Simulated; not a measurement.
MnN: one input, then a changed one

The structure comes from a relaxation in the same program, started in the rocksalt type, and has space group Fm-3m. Whether it is a known phase or the ground state wasn't checked.

First run: DFT, PBE, all-electron LAPW, scalar-relativistic.

Command: `dft run input.yaml --threads 1 --pin off --max-ram 3072MiB --backend cpu --events-out ev --progress --plain --runs-dir out` The run took 19 s on 1 thread of Arm Neoverse V1, with other jobs on the host.

```yaml
crystal:
  lattice:
    - [0.0, 2.0533655319, 2.0533655319]
    - [2.0533655319, 0.0, 2.0533655319]
    - [2.0533655319, 2.0533655319, 0.0]
  atoms:
    - { symbol: Mn, position: [0.0, 0.0, 0.0] }
    - { symbol: "N", position: [0.5, 0.5, 0.5] }
kpoints:
  mp_grid: { grid: [14, 14, 14] }
scf:
  occupations: { method: fermi_dirac, width: 0.05 }
hamiltonian:
  xc: pbe
  pseudopotentials: { kind: all_electron, lapw: { basis_error: 0.00025 } }
output:
  forces: true
  stress: true
  eigenvalues: true
  dos: { projected: true, de: 0.2, e_range: [-14, 8] }
```

Result: converged; pressure -20.7 GPa; no gap on the k mesh; 8 SCF iterations.

Spin polarisation is left out, and whether a magnetic state lies lower isn't shown here.

The input is then changed:

```diff
@@ -10,12 +10,12 @@
   mp_grid: { grid: [14, 14, 14] }
 scf:
-  occupations: { method: fermi_dirac, width: 0.05 }
+  occupations: { method: tetrahedron_uncorrected }
 hamiltonian:
   xc: pbe
   pseudopotentials: { kind: all_electron, lapw: { basis_error: 0.00025 } }
+  hubbard: { sites: [{ species: Mn, l: d, u_eff: 2.0 }], double_counting: fll }
 output:
   forces: true
   stress: true
   eigenvalues: true
-  dos: { projected: true, de: 0.2, e_range: [-14, 8] }
```

**Question.** Predict the outcome of the changed run.

**Answer.** It converged; pressure -19.59 GPa; no gap on the k mesh; 9 SCF iterations.
